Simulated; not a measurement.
# Relaxing lead (beta-Sn type)

Theory: DFT, PBE, plane waves (420 eV) with PAW, scalar-relativistic.

k-point mesh 11×11×7, Fermi-Dirac smearing 0.1 eV, no spin polarisation. Cell and atoms relax.

Starting structure:

```yaml
crystal:
  lattice:
    - [-3.07811, 3.07811, 1.68065]
    - [3.07811, -3.07811, 1.68065]
    - [3.07811, 3.07811, -1.68065]
  atoms:
    - { symbol: Pb, position: [0.00000, 0.00000, 0.00000] }
    - { symbol: Pb, position: [0.75000, 0.25000, 0.50000] }
```

Problem. What cell does the relaxation end in?

Solution. C2/c with a = 3.414 Å, b = 11.117 Å, c = 3.551 Å, β = 102.95°; 32.84 Å³ per atom against 31.85 at the start (3.1 %).

The cell has left the beta-Sn structure type; it ends in C2/c.

Problem. How much energy does the relaxation gain?

Solution. 87.7 meV per atom.

Path of the relaxation (the plane waves are chosen anew near the end, which can shift the energy a little):

```json
{"step": "0", "E − E(final) (meV/atom)": "87.69", "V (Å³/atom)": "31.848", "P (GPa)": "1.86", "max force (eV/Å)": "0.005"}
{"step": "1", "E − E(final) (meV/atom)": "78.92", "V (Å³/atom)": "33.522", "P (GPa)": "-0.23", "max force (eV/Å)": "0.005"}
{"step": "2", "E − E(final) (meV/atom)": "78.57", "V (Å³/atom)": "33.350", "P (GPa)": "-0.05", "max force (eV/Å)": "0.006"}
{"step": "3", "E − E(final) (meV/atom)": "78.04", "V (Å³/atom)": "33.301", "P (GPa)": "0.01", "max force (eV/Å)": "0.001"}
{"step": "4", "E − E(final) (meV/atom)": "77.36", "V (Å³/atom)": "33.312", "P (GPa)": "0.03", "max force (eV/Å)": "0.006"}
{"step": "5", "E − E(final) (meV/atom)": "75.74", "V (Å³/atom)": "33.322", "P (GPa)": "0.22", "max force (eV/Å)": "0.010"}
{"step": "6", "E − E(final) (meV/atom)": "63.79", "V (Å³/atom)": "33.368", "P (GPa)": "0.35", "max force (eV/Å)": "0.026"}
{"step": "7", "E − E(final) (meV/atom)": "50.23", "V (Å³/atom)": "33.343", "P (GPa)": "0.29", "max force (eV/Å)": "0.017"}
{"step": "8", "E − E(final) (meV/atom)": "42.41", "V (Å³/atom)": "33.320", "P (GPa)": "0.28", "max force (eV/Å)": "0.051"}
{"step": "9", "E − E(final) (meV/atom)": "37.96", "V (Å³/atom)": "33.314", "P (GPa)": "0.33", "max force (eV/Å)": "0.037"}
{"step": "10", "E − E(final) (meV/atom)": "32.20", "V (Å³/atom)": "33.305", "P (GPa)": "0.29", "max force (eV/Å)": "0.030"}
{"step": "11", "E − E(final) (meV/atom)": "24.73", "V (Å³/atom)": "33.758", "P (GPa)": "-0.43", "max force (eV/Å)": "0.021"}
{"step": "12", "E − E(final) (meV/atom)": "22.66", "V (Å³/atom)": "32.713", "P (GPa)": "0.61", "max force (eV/Å)": "0.025"}
{"step": "13", "E − E(final) (meV/atom)": "16.77", "V (Å³/atom)": "33.326", "P (GPa)": "-0.17", "max force (eV/Å)": "0.068"}
{"step": "14", "E − E(final) (meV/atom)": "15.48", "V (Å³/atom)": "33.134", "P (GPa)": "-0.09", "max force (eV/Å)": "0.012"}
{"step": "15", "E − E(final) (meV/atom)": "15.40", "V (Å³/atom)": "32.949", "P (GPa)": "-0.03", "max force (eV/Å)": "0.004"}
{"step": "16", "E − E(final) (meV/atom)": "15.25", "V (Å³/atom)": "32.973", "P (GPa)": "-0.02", "max force (eV/Å)": "0.002"}
{"step": "17", "E − E(final) (meV/atom)": "15.24", "V (Å³/atom)": "32.949", "P (GPa)": "-0.01", "max force (eV/Å)": "0.001"}
{"step": "18", "E − E(final) (meV/atom)": "7.39", "V (Å³/atom)": "32.949", "P (GPa)": "0.45", "max force (eV/Å)": "0.001"}
{"step": "19", "E − E(final) (meV/atom)": "3.11", "V (Å³/atom)": "33.014", "P (GPa)": "0.25", "max force (eV/Å)": "0.021"}
{"step": "20", "E − E(final) (meV/atom)": "2.28", "V (Å³/atom)": "33.410", "P (GPa)": "-0.68", "max force (eV/Å)": "0.025"}
{"step": "21", "E − E(final) (meV/atom)": "0.16", "V (Å³/atom)": "32.985", "P (GPa)": "-0.16", "max force (eV/Å)": "0.005"}
{"step": "22", "E − E(final) (meV/atom)": "0.01", "V (Å³/atom)": "32.841", "P (GPa)": "0.01", "max force (eV/Å)": "0.001"}
{"step": "23", "E − E(final) (meV/atom)": "0.00", "V (Å³/atom)": "32.841", "P (GPa)": "0.00", "max force (eV/Å)": "0.001"}
```

The k-point mesh keeps fewer symmetry operations than the starting structure has, so the cell can leave it.

Cost: the PBE relaxation behind this (2 atoms in its input) took 8.7 min (wall time) on one thread of Intel Xeon Platinum 8259CL (Skylake/Cascade Lake). Command: `dft run input.yaml --threads 1 --pin off --max-ram 3584MiB --backend cpu --events-out ev --progress --plain --runs-dir out`. The host was shared with other jobs. The program was a development build.
